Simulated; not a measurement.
An input:

```yaml
crystal:
  lattice:
    - [2.4173865228, 0.0, 0.0]
    - [-1.2086932614, 2.0935181395, 0.0]
    - [0.0, 0.0, 3.9727669544]
  atoms:
    - { symbol: Ni, position: [0.3333333333, 0.6666666667, 0.25], spin: 0.629, spin_axis: [0, 0, 1] }
    - { symbol: Ni, position: [0.6666666667, 0.3333333333, 0.75], spin: 0.629, spin_axis: [0, 0, 1] }
hamiltonian:
  xc: lda
  pseudopotentials:
    kind: paw_fr
    paw:
      Ni: "pseudopotentials/Ni.paw"
basis:
  ecutwfc: 420
  fft_grid_basis: typed
kpoints:
  mp_grid: { grid: [15, 15, 8], shift: [0, 0, 0] }
magnetization:
  noncollinear: true
  spin_orbit: true
scf:
  occupations: { method: fermi_dirac, width: 0.05 }
```

Terminal output

```
Warning: the record states the generating functional pbe (its physics header spells it `PBE`), which answers neither for hamiltonian.xc's functional nor for the lda family's — results may be inconsistent (PPs are generated against a specific XC)
Engine: dft, x86_64-unknown-linux-gnu
Pseudopotentials: kind: paw_fr
Pseudopotential: Ni, paw_fr, valence charge 18, recommended cutoff 420 eV (normal) 
Functional definition: SPW92
  exchange = slater_x
  correlation = pw_c
Crystal: 2 atoms, lattice volume = 20.106 Å³
Basis set: ecut = 420 eV, 379 PW (Γ)
Bands: 44, of which v1, the nominal top of the filled ones, is band 36 counted from 1 (35 counted from 0)
Symmetry: 12 space group operations + 12 with time reversal
Magnetic group: BNS 194.270 (UNI 1500), of the structure as read, at distance tolerance 2.7e-5 Å
k-points: 135 of 1800 (time reversal used)
Projection manifold: j_resolved (fully-relativistic pseudo-atomic orbitals)
Non-local potential: Ni, projectors of the file, l = 0: 3, l = 1: 4, l = 2: 6, l = 3: 2
PAW form: soft (Blöchl's): semilocal exchange-correlation on the pseudo side does not see the compensation charge
PAW frozen core: Ni, regenerated for the run's functional, and the local potential with it (the file was generated under x = pbe(κ = 0.804, μ = 0.2195149727645171), c = pbe(β = 0.06672455060314922))
PAW one-centre angular grid: Ni, 590 points (default); XC on 64 Gauss nodes
Initial density: superposition of atomic densities (chi_scale 0.1, normalization cell)
Starting moments: Σ|m| = 1.258 μB on 2 of 2 sites
Initial wavefunctions: pseudopotential atomic-orbital guess
Functional: x = slater, c = lda
iter 1 solved again at ethr=6.21e-5 eV; its pass at ethr=3.10e-3 eV (dr2=2.23e-2 eV) is discarded
SCF iter   1: F=—  HF=-11547.303094 eV  |F-HF|=—  |Δ(HF+E_count)|=         —  Δρ=2.95e-2  dr2=2.61e-2  dr2_m=4.02e-2  ethr=6.21e-5  |M|=1.20e0 ∫|m|=1.24e0 μB  |m|>n=0.0e0 m-floor=0.0e0 τ_xc=5.4e-49  β_m=1.00  ⟨swp⟩=2.0  Hψ=38887  notcnv=0
SCF iter   2: F=—  HF=-11547.290373 eV  |F-HF|=—  |Δ(HF+E_count)|=   1.27e-2  Δρ=1.13e-2  dr2=1.21e-2  dr2_m=1.27e-3  ethr=6.21e-5  |M|=1.19e0 ∫|m|=1.27e0 μB  |m|>n=0.0e0 m-floor=0.0e0 τ_xc=1.4e-21  β_m=1.00  ⟨swp⟩=2.0  Hψ=11933  notcnv=0  defer=1
SCF iter   3: F=—  HF=-11547.298831 eV  |F-HF|=—  |Δ(HF+E_count)|=   8.46e-3  Δρ=8.12e-3  dr2=6.20e-3  dr2_m=5.30e-4  ethr=3.35e-5  |M|=1.20e0 ∫|m|=1.29e0 μB  |m|>n=0.0e0 m-floor=0.0e0 τ_xc=2.3e-21  β_m=1.00  ⟨swp⟩=2.0  Hψ=7213  notcnv=0  defer=55
SCF iter   4: F=—  HF=-11547.307439 eV  |F-HF|=—  |Δ(HF+E_count)|=   8.61e-3  Δρ=3.89e-3  dr2=1.70e-3  dr2_m=1.33e-4  ethr=1.72e-5  |M|=1.20e0 ∫|m|=1.30e0 μB  |m|>n=0.0e0 m-floor=0.0e0 τ_xc=2.9e-21  β_m=1.00  ⟨swp⟩=2.0  Hψ=11341  notcnv=0  defer=55
SCF iter   5: F=—  HF=-11547.311146 eV  |F-HF|=—  |Δ(HF+E_count)|=   3.71e-3  Δρ=2.57e-3  dr2=7.38e-4  dr2_m=1.64e-4  ethr=4.71e-6  |M|=1.21e0 ∫|m|=1.31e0 μB  |m|>n=0.0e0 m-floor=0.0e0 τ_xc=3.3e-21  β_m=1.00  ⟨swp⟩=1.0  Hψ=5885  notcnv=0  defer=55
SCF iter   6: F=—  HF=-11547.313163 eV  |F-HF|=—  |Δ(HF+E_count)|=   2.02e-3  Δρ=1.48e-3  dr2=9.11e-5  dr2_m=1.00e-4  ethr=2.05e-6  |M|=1.22e0 ∫|m|=1.32e0 μB  |m|>n=0.0e0 m-floor=0.0e0 τ_xc=3.6e-21  β_m=1.00  ⟨swp⟩=1.0  Hψ=5875  notcnv=0  defer=55
SCF iter   7: F=—  HF=-11547.314280 eV  |F-HF|=—  |Δ(HF+E_count)|=   1.12e-3  Δρ=1.17e-3  dr2=1.21e-6  dr2_m=6.28e-5  ethr=2.53e-7  |M|=1.22e0 ∫|m|=1.32e0 μB  |m|>n=0.0e0 m-floor=0.0e0 τ_xc=3.7e-21  β_m=1.00  ⟨swp⟩=2.0  Hψ=10734  notcnv=0  defer=55
SCF iter   8: F=—  HF=-11547.314980 eV  |F-HF|=—  |Δ(HF+E_count)|=   7.00e-4  Δρ=8.98e-4  dr2=1.69e-6  dr2_m=3.72e-5  ethr=3.37e-9  |M|=1.23e0 ∫|m|=1.33e0 μB  |m|>n=0.0e0 m-floor=0.0e0 τ_xc=3.8e-21  β_m=1.00  ⟨swp⟩=2.3  Hψ=11315  notcnv=0  defer=55
SCF iter   9: F=—  HF=-11547.315433 eV  |F-HF|=—  |Δ(HF+E_count)|=   4.53e-4  Δρ=7.18e-4  dr2=2.34e-7  dr2_m=2.38e-5  ethr=3.37e-9  |M|=1.23e0 ∫|m|=1.33e0 μB  |m|>n=0.0e0 m-floor=0.0e0 τ_xc=4.0e-21  β_m=0.30  ⟨swp⟩=2.1  Hψ=10898  notcnv=0  defer=55
Mixer restart at iter 9: flushing history
spin-set hold released at iteration 9 (site moments contracting): the magnetisation degrees of freedom join the quasi-Newton model from the next iteration; the mixer history was flushed
SCF iter  10: F=—  HF=-11547.315790 eV  |F-HF|=—  |Δ(HF+E_count)|=   3.56e-4  Δρ=1.04e-3  dr2=1.34e-7  dr2_m=5.01e-5  ethr=2.78e-10  |M|=1.23e0 ∫|m|=1.34e0 μB  |m|>n=0.0e0 m-floor=0.0e0 τ_xc=3.9e-21  β_m=0.54  ⟨swp⟩=4.0  Hψ=20112  notcnv=0
SCF iter  11: F=—  HF=-11547.316190 eV  |F-HF|=—  |Δ(HF+E_count)|=   4.00e-4  Δρ=9.92e-4  dr2=5.84e-7  dr2_m=4.53e-5  ethr=2.78e-10  |M|=1.24e0 ∫|m|=1.35e0 μB  |m|>n=0.0e0 m-floor=0.0e0 τ_xc=4.1e-21  β_m=0.82  ⟨swp⟩=4.1  Hψ=21573  notcnv=0
SCF iter  12: F=—  HF=-11547.316202 eV  |F-HF|=—  |Δ(HF+E_count)|=   1.29e-5  Δρ=4.48e-4  dr2=2.13e-5  dr2_m=9.64e-8  ethr=3.71e-10  |M|=1.24e0 ∫|m|=1.35e0 μB  |m|>n=0.0e0 m-floor=0.0e0 τ_xc=4.1e-21  β_m=0.53  ⟨swp⟩=3.0  Hψ=14045  notcnv=0  defer=71
SCF iter  13: F=—  HF=-11547.316198 eV  |F-HF|=—  |Δ(HF+E_count)|=   4.35e-6  Δρ=1.47e-4  dr2=2.28e-6  dr2_m=2.58e-7  ethr=3.71e-10  |M|=1.24e0 ∫|m|=1.35e0 μB  |m|>n=0.0e0 m-floor=0.0e0 τ_xc=4.0e-21  β_m=0.40  ⟨swp⟩=3.0  Hψ=13635  notcnv=0  defer=71
SCF iter  14: F=—  HF=-11547.316198 eV  |F-HF|=—  |Δ(HF+E_count)|=   4.10e-7  Δρ=3.20e-5  dr2=1.07e-7  dr2_m=1.66e-8  ethr=3.71e-10  |M|=1.24e0 ∫|m|=1.35e0 μB  |m|>n=0.0e0 m-floor=0.0e0 τ_xc=4.1e-21  β_m=0.70  ⟨swp⟩=2.1  Hψ=10909  notcnv=0  defer=71
SCF iter  15: F=-11547.316198 eV  HF=-11547.316198 eV  |F-HF|=1.10e-9  |Δ(HF+E_count)|=   1.58e-8  Δρ=3.57e-6  dr2=1.28e-9  dr2_m=1.88e-10  ethr=2.78e-10  |M|=1.24e0 ∫|m|=1.35e0 μB  |m|>n=0.0e0 m-floor=0.0e0 τ_xc=4.1e-21  ⟨swp⟩=2.9  Hψ=12861  notcnv=0
SCF 1 converged in 15 iterations: F = -11547.316198 eV  dr2 = 1.28e-9
SCF converged after 15 iterations
Magnetization: |M| = 1.2402 μB,  M = (+0.0000, -0.0000, +1.2402) μB
Absolute magnetization: 1.3531 μB (∫|m|, with the PAW one-centre terms)
  site 0: m = (-0.0000, -0.0000, +0.6452) μB, |m| = 0.6452 μB  (R = 1.00 Å)
  site 1: m = (+0.0000, -0.0000, +0.6452) μB, |m| = 0.6452 μB  (R = 1.00 Å)
Free energy (F): -11547.316198 eV
Harris-Foulkes:  -11547.316198 eV  (|F-HF|=1.10e-9)
Internal energy: -11547.284355 eV  (E = F + TS)
E sigma→0 (E₀):  -11547.300276 eV
Entropy (-TS):   -0.031843 eV (-15.921 meV/atom)
Fermi energy:    19.616274 eV
--- Per-component energies (eV) ---
  E_band       = -515.334432
  E_kinetic    = 568.944888
  E_local      = -6615.889597  (includes V_loc(G=0)·N_el)
  E_nonlocal   = 1275.323403
  E_hartree    = 2762.406263
  E_xc         = -170.831927
  E_vxc        = -221.177443  (∫ρ·V_xc dr)
  E_paw        = -3124.689436  (= ΣΔE_a)
  E_vpaw       = -1047.353132  (= ΣTr[D̂ρ^β])
  E_aug_tail   = 0.001142  (compensation charges beyond the density's cutoff)
  E_ewald      = -6243.421891
  E_core_change = 0.872800  (= ΣΔE_core)
  E_smearing   = -0.031843  (= −TS)
  E_closure    = 0.000000  (closes the sum)
  Σ components = -11547.316198   (vs F -11547.316198, Δ=0.00e0)
```

The run behind this (2 atoms in its input) needed 12 s of wall time on 2 threads (processor not recorded). The program was a development build.
